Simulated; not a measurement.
Rb₂PtCl₆: relaxation

The command:

```bash
dft run input.yaml --threads 2 --pin off --max-ram 3584MiB --backend cpu --events-out ev --progress --plain --runs-dir out
```

Input:

```yaml
crystal:
  lattice:
    - [0.0, 5.07329, 5.07329]
    - [5.07329, 0.0, 5.07329]
    - [5.07329, 5.07329, 0.0]
  atoms:
    - { symbol: Rb, position: [0.25, 0.25, 0.25] }
    - { symbol: Rb, position: [0.75, 0.75, 0.75] }
    - { symbol: Pt, position: [0.0, 0.0, 0.0] }
    - { symbol: Cl, position: [0.76, 0.24, 0.24] }
    - { symbol: Cl, position: [0.24, 0.76, 0.24] }
    - { symbol: Cl, position: [0.24, 0.76, 0.76] }
    - { symbol: Cl, position: [0.76, 0.24, 0.76] }
    - { symbol: Cl, position: [0.24, 0.24, 0.76] }
    - { symbol: Cl, position: [0.76, 0.76, 0.24] }
  symmetry: { tolerance: 0.0003 }
kpoints:
  mp_grid: { grid: [5, 5, 5], shift: [0, 0, 0] }
magnetization:
  spin_polarized: false
scf:
  occupations: { method: fermi_dirac }
  lower_state_search: "off"
hamiltonian:
  pseudopotentials: { kind: paw }
  xc: r2scan
basis:
  ecutwfc: 500
  fft_grid_basis: typed
relax:
  max_steps: 60
  cell: { p_target: 0.0 }
  f_tol: 0.03
output:
  forces: true
  stress: true
  eigenvalues: true
  bader: true
  populations: true
  elf: true
  write_potential: true
  volumetric_format: npy
  dos:
    e_range: [-12, 8]
    de: 0.05
    projected: { site_lists: { Cl: [Cl], Pt: [Pt], Rb: [Rb] } }
checkpoint:
  read: saved_state
```

Origin of the cell: a known structure type with other elements, at an estimated volume, so it need not be a known compound.

The smearing width isn't typed, so it takes its default of 0.1 eV.

The saved state is a converged single point of the same cell.

Output (shortened):

```
Pseudopotentials: kind: paw
Pseudopotential: Rb, paw, valence charge 9, recommended cutoff 500 eV (meta_gga), Rb.paw
Pseudopotential: Pt, paw, valence charge 18, recommended cutoff 500 eV (meta_gga), Pt.paw
Pseudopotential: Cl, paw, valence charge 7, recommended cutoff 500 eV (meta_gga), Cl.paw
Functional definition: r2SCAN
  exchange = r2scan_x(k0 = k0, k1 = k1, a1 = a1)
  correlation = r2scan_c
Crystal: 9 atoms, lattice volume = 261.155 Å³
Basis set: ecut = 500 eV, 6615 PW (Γ), exchange–correlation on 216×216×216 points (64 copies of the dense FFT grid, shifted against one another)
Bands: 48, of which v1, the nominal top of the filled ones, is band 39 counted from 1 (38 counted from 0)
Symmetry: 48 space group operations
[… 12 lines left out …]
Initial density: read from a saved state, or passed on in memory by an earlier SCF of this step, an earlier step, the calling program or the single point that the run made first
Functional: x = r2scan, c = r2scan; τ floored in thin density (d = 2e-4 eV/Å³)
SCF iter   1: F=-25606.934721 eV  HF=-25606.932891 eV  Δρ=6.84e-4  dr2=3.96e-4  dr2_τ=4.73e-4
SCF iter   2: F=-25606.934979 eV  HF=-25606.934697 eV  Δρ=3.51e-4  dr2=6.89e-5  dr2_τ=1.10e-4
SCF iter   3: F=-25606.934896 eV  HF=-25606.934893 eV  Δρ=7.03e-5  dr2=1.32e-5  dr2_τ=4.23e-6
SCF iter   4: F=-25606.934902 eV  HF=-25606.934903 eV  Δρ=3.28e-5  dr2=3.52e-6  dr2_τ=6.13e-7
SCF iter   5: F=-25606.934904 eV  HF=-25606.934904 eV  Δρ=8.07e-6  dr2=1.92e-7  dr2_τ=2.17e-8
SCF iter   6: F=-25606.934904 eV  HF=-25606.934904 eV  Δρ=1.40e-6  dr2=6.43e-9  dr2_τ=3.55e-10
relax step   1: F+E_penalty+E_count = -25606.934904 eV  Δ(F+E_penalty+E_count) = +0.000e0 eV  max|allowed force component| = 1.132e0 eV/Å  Δτ_max = 0.0000 Å  P = -3.669 GPa  Ω = 261.155 Å³  ( […]
relax step   2: F+E_penalty+E_count = -25607.230332 eV  Δ(F+E_penalty+E_count) = -2.954e-1 eV  max|allowed force component| = 6.472e-1 eV/Å  Δτ_max = 0.1228 Å  P = +1.365 GPa  Ω = 255.971 Å³ […]
relax step   3: F+E_penalty+E_count = -25607.309374 eV  Δ(F+E_penalty+E_count) = -7.904e-2 eV  max|allowed force component| = 1.244e-1 eV/Å  Δτ_max = 0.0590 Å  P = -0.537 GPa  Ω = 252.511 Å³ […]
relax step   4: F+E_penalty+E_count = -25607.314629 eV  Δ(F+E_penalty+E_count) = -5.255e-3 eV  max|allowed force component| = 1.684e-2 eV/Å  Δτ_max = 0.0014 Å  P = -0.123 GPa  Ω = 250.362 Å³ […]
relax step   5: F+E_penalty+E_count = -25607.315141 eV  Δ(F+E_penalty+E_count) = -5.125e-4 eV  max|allowed force component| = 1.393e-3 eV/Å  Δτ_max = 0.0025 Å  P = +0.003 GPa  Ω = 249.073 Å³ […]
relax step   6: F+E_penalty+E_count = -25607.313801 eV  Δ(F+E_penalty+E_count) = +1.340e-3 eV  max|allowed force component| = 1.581e-3 eV/Å  Δτ_max = 0.0000 Å  P = +0.003 GPa  Ω = 249.073 Å³  stress off target by 3.10e-3 GPa […]
SCF 6 converged in 6 iterations: F = -25607.313801 eV  dr2 = 2.57e-11
basis re-selected at this cell: Δ(F+E_penalty+E_count) = +1.340e-3 eV, ΔP = -0.000 GPa vs the last step (what re-selecting the basis moved, of the pressure what is left beyond the Pulay corre […]
SCF converged after 6 iterations
Free energy (F): -25607.313801 eV
Harris-Foulkes:  -25607.313801 eV  (|F-HF|=1.46e-11)
Internal energy: -25607.313777 eV  (E = F + TS)
E sigma→0 (E₀):  -25607.313789 eV
Entropy (-TS):   -0.000025 eV (-0.003 meV/atom)
Fermi energy:    3.729509 eV
--- Per-component energies (eV) ---
  E_band       = -784.467334
  E_kinetic    = 1984.814927
  E_local      = -6524.645726  (includes V_loc(G=0)·N_el)
  E_nonlocal   = 714.547394
  E_hartree    = 2374.274671
  E_xc         = -1123.519526
  E_vxc        = -1446.088718  (∫ρ·V_xc dr)
  E_paw        = -18746.756507  (= ΣΔE_a)
  E_vpaw       = -341.876379  (= ΣTr[D̂ρ^β])
  E_aug_tail   = 0.000372  (compensation charges beyond the density's cutoff)
  E_vtau       = 80.231598  (kinetic-family band-sum trace: ∫τ·v_τ [+ j·A + Jᵃ·Aᵃ] dr)
  E_ewald      = -4284.685592
  E_core_change = -1.343790  (= ΣΔE_core)
  E_smearing   = -0.000025  (= −TS)
  Σ components = -25607.313801   (vs F -25607.313801, Δ=0.00e0)
--- Forces (eV/Å), atoms counted from 1 ---
  atom   1  Rb    -0.000000     0.000000     0.000000
  atom   2  Rb     0.000000    -0.000000    -0.000000
  atom   3  Pt    -0.000000     0.000000    -0.000000
  atom   4  Cl     0.001581     0.000000     0.000000
  atom   5  Cl     0.000000     0.001581     0.000000
  atom   6  Cl    -0.001581     0.000000    -0.000000
  atom   7  Cl    -0.000000    -0.001581    -0.000000
  atom   8  Cl    -0.000000    -0.000000     0.001581
  atom   9  Cl    -0.000000    -0.000000    -0.001581
  max |Σ_I F_I| component: 5.85e-18 eV/Å
--- Stress (GPa, compression-positive) ---
        0.003095      -0.000000      -0.000000
       -0.000000       0.003095       0.000000
       -0.000000      -0.000000       0.003095
  P = ⅓ Tr σ = 0.0031 GPa (0.031 kbar)
--- Relaxed structure (5 steps of the walk, 5 accepted, 1 SCFs on fresh bases) ---
  F+E_penalty+E_count = -25607.313801 eV   max|allowed force component| = 1.581e-3 eV/Å   (the final SCF, on the basis selected at the relaxed cell)
  cell:  # Å, volume = 249.0732 Å³
    - [0.0, 4.993814, 4.993814]
    - [4.993814, 0.0, 4.993814]
    - [4.993814, 4.993814, 0.0]
  atoms:
    - { symbol: Rb, position: [0.25, 0.25, 0.25] }
    - { symbol: Rb, position: [0.75, 0.75, 0.75] }
    - { symbol: Pt, position: [-1.894e-18, 8.453e-19, 2.279e-19] }
    - { symbol: Cl, position: [0.766185, 0.233815, 0.233815] }
    - { symbol: Cl, position: [0.233815, 0.766185, 0.233815] }
    - { symbol: Cl, position: [0.233815, 0.766185, 0.766185] }
    - { symbol: Cl, position: [0.766185, 0.233815, 0.766185] }
    - { symbol: Cl, position: [0.233815, 0.233815, 0.766185] }
    - { symbol: Cl, position: [0.766185, 0.766185, 0.233815] }
--- Löwdin populations: 9 sites ---
  site symbol       q [e]
     0     Rb      8.2508
     1     Rb      8.2508
     2     Pt     16.9363
     3     Cl      7.3725
     4     Cl      7.3725
     5     Cl      7.3725
     6     Cl      7.3725
     7     Cl      7.3725
     8     Cl      7.3725
  spilling = 0.004193 (of n_electrons = 78.000000)
--- Bader charges: 9 sites ---
  site symbol  charge [e]  shift [e]
     0     Rb      0.8839     0.0000
     1     Rb      0.8839     0.0000
     2     Pt      1.0717     0.0110
     3     Cl     -0.4733     0.0018
     4     Cl     -0.4733     0.0018
     5     Cl     -0.4733     0.0018
     6     Cl     -0.4733     0.0018
     7     Cl     -0.4733     0.0018
     8     Cl     -0.4733     0.0018
  estimated error of the sums over rays = 1.5e-4 e
```

The starting structure.

Space group Fm-3m (No. 225); the run's cell has a = 7.175 Å, b = 7.175 Å, c = 7.175 Å, α = 60.00°, β = 60.00°, γ = 60.00°. Shortest distances: Cl–Pt 2.44 Å, Cl–Cl 3.44 Å, Cl–Rb 3.59 Å.

The relaxed structure.

Space group Fm-3m (No. 225); the run's cell has a = 7.062 Å, b = 7.062 Å, c = 7.062 Å, α = 60.00°, β = 60.00°, γ = 60.00°. Shortest distances: Cl–Pt 2.34 Å, Cl–Cl 3.30 Å, Cl–Rb 3.53 Å.

* Free energy lowered by: 42.1 meV/atom
* Volume change: -4.63 %
* Final pressure: 0.00 GPa
* Relaxation steps listed: 6
* Formation energy (elements under the same functional, gases as molecules, uncorrected): -1.491 eV/atom

Caveats: no spin-orbit coupling, though heavy elements are present; the relaxation held the start's symmetry, so the end may be a saddle point.

Time: 100 s of wall time on 2 CPU thread(s) of a shared host, from a saved density.
